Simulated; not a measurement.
**CsCl (NiAs type): G0W0 against its settings**

CsCl built on the NiAs prototype, relaxed with r2SCAN; one-shot G0W0 without spin-orbit coupling. The cell comes from a prototype generator: it can be a known phase or a hypothetical one. Spin polarisation is off.

```
Cs Cl
1.0
     4.81686    0.00000    0.00000
    -2.40843    4.17152    0.00000
     0.00000    0.00000    8.51361
Cs Cl
2 2
Direct
  0.00000 0.00000 0.00000
  0.00000 0.00000 0.50000
  0.33333 0.66667 0.25000
  0.66667 0.33333 0.75000
```

Gaps are read over the mesh points alone. G0W0 values are finite-basis, finite-mesh values.
```json
{"start": "PBE", "potentials": "PAW", "frequency model": "contour deformation", "mesh": "6×6×2", "empty bands": "388", "screening cutoff (eV)": "100", "Kohn-Sham gap (eV)": "4.85", "G0W0 gap (eV)": "7.20"}
{"start": "PBE", "potentials": "PAW", "frequency model": "contour deformation", "mesh": "6×6×2", "empty bands": "938", "screening cutoff (eV)": "180", "Kohn-Sham gap (eV)": "4.85", "G0W0 gap (eV)": "7.38"}
{"start": "PBE", "potentials": "PAW", "frequency model": "contour deformation", "mesh": "6×6×2", "empty bands": "1820", "screening cutoff (eV)": "260", "Kohn-Sham gap (eV)": "4.85", "G0W0 gap (eV)": "7.46"}
{"start": "HSE06", "potentials": "PAW", "frequency model": "contour deformation", "mesh": "6×6×2", "empty bands": "938", "screening cutoff (eV)": "180", "Kohn-Sham gap (eV)": "6.09", "G0W0 gap (eV)": "7.95"}
{"start": "r2SCAN", "potentials": "PAW", "frequency model": "contour deformation", "mesh": "6×6×2", "empty bands": "938", "screening cutoff (eV)": "180", "Kohn-Sham gap (eV)": "5.42", "G0W0 gap (eV)": "7.70"}
{"start": "PBE0", "potentials": "PAW", "frequency model": "contour deformation", "mesh": "6×6×2", "empty bands": "938", "screening cutoff (eV)": "180", "Kohn-Sham gap (eV)": "6.83", "G0W0 gap (eV)": "8.17"}
{"start": "PBE", "potentials": "PAW", "frequency model": "Godby-Needs pole", "mesh": "6×6×2", "empty bands": "938", "screening cutoff (eV)": "180", "Kohn-Sham gap (eV)": "4.85", "G0W0 gap (eV)": "7.34"}
{"start": "PBE", "potentials": "PAW", "frequency model": "contour deformation", "mesh": "6×6×4", "empty bands": "277", "screening cutoff (eV)": "80", "Kohn-Sham gap (eV)": "4.85", "G0W0 gap (eV)": "7.13"}
{"start": "PBE", "potentials": "norm-conserving", "frequency model": "contour deformation", "mesh": "6×6×2", "empty bands": "938", "screening cutoff (eV)": "180", "Kohn-Sham gap (eV)": "4.85", "G0W0 gap (eV)": "7.38"}
```

G0W0 moves the gap on the mesh from 4.85 eV (PBE) to 7.46 eV (K to Γ). Renormalisation factors Z lie between 0.79 and 0.87.

Raising bands and cutoff together moves the gap by +0.18 eV (100 to 180 eV), then +0.08 eV (180 to 260 eV); the last step is still large, so the basis limit isn't reached. Starting from HSE06 (6.09 eV against PBE's 4.85 eV) gives 7.95 eV, +0.57 eV from G0W0@PBE at the same screening cutoff. Starting from r2SCAN (5.42 eV against PBE's 4.85 eV) gives 7.70 eV, +0.32 eV from G0W0@PBE at the same screening cutoff. Starting from PBE0 (6.83 eV against PBE's 4.85 eV) gives 8.17 eV, +0.79 eV from G0W0@PBE at the same screening cutoff. The Godby-Needs plasmon pole differs from contour deformation by -0.04 eV. Norm-conserving potentials (wave cutoff 789 eV against 420 eV) shift the quasiparticle gap by 0.00 eV and the PBE gap by 0.00 eV. r2SCAN runs take a wave cutoff of 500 eV.

Timing: 9 timed runs behind this (inputs of 4 atoms) took 45 s to 8.6 min of wall time each (median 2.9 min), on one NVIDIA H100 GPU, with 2 threads of AMD EPYC 7R13 (Zen 3). The hosts were shared, and the program was a development build.
